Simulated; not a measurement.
# MgBr2 (3R-MoS2 type) under strain

MgBr2, 3R-MoS2 type, relaxed with r2SCAN+rVV10. It is trigonal, R3m (No. 160); a = 3.723 Å, c = 19.899 Å in the conventional setting, 26.54 Å³ an atom. Around Mg lie 6 Br at 2.72 Å; around Br lie 3 Mg at 2.72 Å.

The axes x, y and z are those of this cell:
```xyz
3
Lattice="1.8615 1.0747 6.6331 -1.8615 1.0747 6.6331 0.0000 -2.1494 6.6331" Properties=species:S:1:pos:R:3 pbc="T T T"
Mg    0.0000    0.0000   -0.0001
Br    0.0000    0.0000    8.2956
Br    0.0000    0.0000    4.9707
```

Unstrained: With PBE the valence top lies at T and the conduction bottom at Γ, 3.502 eV higher; the smallest vertical gap, at Γ, is 3.591 eV. The r2SCAN gap is indirect, 4.256 eV (T to Γ), below the direct gap of 4.347 eV at Γ. The HSE06 gap is indirect, 4.622 eV (T to Γ), below the direct gap of 4.718 eV at Γ. Meshes: PBE 8×8×8, r2SCAN 8×8×8, HSE06 6×6×6. Strains are changes of length per length. After each strain the atoms were relaxed again with r2SCAN+rVV10 within the symmetry that the strain leaves, so tilts or polar shifts that break it weren't tested; points keep the names that they have in the unstrained zone. The calculation is spin-unpolarised, and the structure need not be a phase that has been made.

Changes of the least gap in eV (an overlap counts as a negative gap):

| strain | volume change (%) | space group | PBE | r2SCAN | HSE06 |
| --- | --- | --- | --- | --- | --- |
| biaxial -3.04 % in x and y, z held | -6.0 | R3m | +0.087 | +0.104 | – |

Biaxial -3.04 % in x and y, z held. r2SCAN: the gap goes from 4.256 to 4.360 eV (+0.104 eV). Stress change with PBE, compression positive: xx +3.49, yy +3.49, zz +0.52 GPa.

Spin-orbit coupling is left out.

Wall times with 3 atoms in the input: PBE single point (2 runs), 5.5 to 6.1 s each on 2 to 4 threads; r2SCAN single point (2 runs), 11 s each on 2 to 4 threads; HSE06 single point, 4.6 min on 2 threads. The processor wasn't recorded. Each time covers all that its run computed. The program was a development build.
